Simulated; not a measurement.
Level of theory: DFT PBE, scalar-relativistic, plane waves, PAW. All cells share a 420 eV cutoff and Γ-centred k meshes spaced at most about 0.3 Å⁻¹ (about 0.25 or finer for metals, 2π included). No spin polarisation.

Temperature and zero-point effects are left out.

Compare these two cells of Ta₅Ti₃, each relaxed at this level.

A.

```cif
data_structure
_symmetry_space_group_name_H-M 'P4/mmm'
_symmetry_Int_Tables_number 123
_cell_length_a 3.9621
_cell_length_b 3.9621
_cell_length_c 9.2158
_cell_angle_alpha 90.000
_cell_angle_beta 90.000
_cell_angle_gamma 90.000
_cell_volume 144.67
loop_
_atom_site_label
_atom_site_type_symbol
_atom_site_symmetry_multiplicity
_atom_site_Wyckoff_symbol
_atom_site_fract_x
_atom_site_fract_y
_atom_site_fract_z
_atom_site_occupancy
Ti1 Ti 1 b 0.00000 0.00000 0.50000 1
Ti2 Ti 1 c 0.50000 0.50000 0.00000 1
Ti3 Ti 1 d 0.50000 0.50000 0.50000 1
Ta1 Ta 4 i 0.00000 0.50000 0.25236 1
Ta2 Ta 1 a 0.00000 0.00000 0.00000 1
```

B.

```cif
data_structure
_symmetry_space_group_name_H-M 'P4/mmm'
_symmetry_Int_Tables_number 123
_cell_length_a 3.3048
_cell_length_b 3.3048
_cell_length_c 13.1247
_cell_angle_alpha 90.000
_cell_angle_beta 90.000
_cell_angle_gamma 90.000
_cell_volume 143.34
loop_
_atom_site_label
_atom_site_type_symbol
_atom_site_symmetry_multiplicity
_atom_site_Wyckoff_symbol
_atom_site_fract_x
_atom_site_fract_y
_atom_site_fract_z
_atom_site_occupancy
Ti1 Ti 2 h 0.50000 0.50000 0.62423 1
Ti2 Ti 1 b 0.00000 0.00000 0.50000 1
Ta1 Ta 2 g 0.00000 0.00000 0.74664 1
Ta2 Ta 1 a 0.00000 0.00000 0.00000 1
Ta3 Ta 2 h 0.50000 0.50000 0.87202 1
```

Problem. Which would you expect to be lower, and how large is the difference?

Solution. B is lower, by 78 meV/atom. A has Ti and Ta ordered on fcc sites, space group P4/mmm (No. 123), 18.1 Å³/atom and no gap on its mesh; B has Ti and Ta ordered on bcc sites, space group P4/mmm (No. 123), 17.9 Å³/atom and no gap. Counting all near atoms (those within 1.25 times the shortest distance at each site; a plus sign parts nearer from farther groups), A has Ta 12, Ti 12 and B has Ta 8+6, Ti 8+6. Even the lower one lies +0.05 eV/atom against the reference forms of the elements (uncorrected), so neither is stable at this level. Both come from invented guesses. The lowest form computed isn't among them: it has Ti and Ta ordered on bcc sites, space group Cmmm (No. 65), 17.9 Å³/atom and lies 4 meV/atom below the best shown.

These runs have no spin–orbit coupling, which can matter for Ta. Cells relaxed within their symmetry can be saddle points. Some types were kept out of the candidates beforehand, so the set may lack a known form.
